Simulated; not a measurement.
CsI (rocksalt): zone-centre phonons and dielectric response

Perturbation theory with PBEsol on the PBEsol cell, ground state and force constants on a 6×6×6 mesh. These are computed values for a spin-unpolarised cell that may be hypothetical; none is a measurement.

The symmetry is Fm-3m (No. 225, cubic); a = 7.642 Å in the conventional setting, 55.80 Å³ an atom. Cs is surrounded by 6 I at 3.82 Å; I is surrounded by 6 Cs at 3.82 Å.

```xyz
2
Lattice="0.0000 3.8212 3.8212 3.8212 0.0000 3.8212 3.8212 3.8212 0.0000" Properties=species:S:1:pos:R:3 pbc="T T T"
Cs    0.0000    0.0000    0.0000
I     3.8212    3.8212    3.8212
```

Optical modes without the longitudinal term:
```json
{"ω (cm⁻¹)": "62", "degeneracy": "3", "IR intensity, summed over the level ((D/Å)²/amu)": "1.59"}
```

The optical mode at Γ lies at 62 cm⁻¹ without the longitudinal term. With the long-range field the highest mode reaches 85 cm⁻¹.

The clamped-ion dielectric constant comes out as 2.87 in all directions. With the ions relaxed, ε⁰ is 5.5 in all directions. Born charges, averaged over directions: Cs +1.22, I -1.22 e.

With one polar mode in a cubic crystal the Lyddane-Sachs-Teller relation applies: (ω_LO/ω_TO)² = (85.5/61.5)² = 1.930, and ε⁰/ε∞ = 5.543/2.871 = 1.931. The refractive index √ε∞ is 1.69.

For comparison, on the r2SCAN cell the mean ε∞ is 2.62 with r2SCAN (ground state on 6×6×6; least gap 4.48 eV), 2.74 with PBE (ground state on 6×6×6; least gap 3.92 eV).

No spin-orbit coupling is included; it can move band edges with weight on the heavy atoms by tenths of an eV.

Time and hardware: 8 timed runs behind this needed 2.4 to 33 s of wall time each (median 7.8 s), on 2 threads (processor not recorded). For example: PBE band structure (2 atoms), 2.4 s; PBE relaxation (2 atoms), 3 s; r2SCAN single point (2 atoms), 4 s; PBEsol relaxation (2 atoms), 5 s; r2SCAN relaxation (2 atoms), 11 s; PBEsol phonon run, 17 s. This isn't a like-for-like benchmark. The program was a development build.
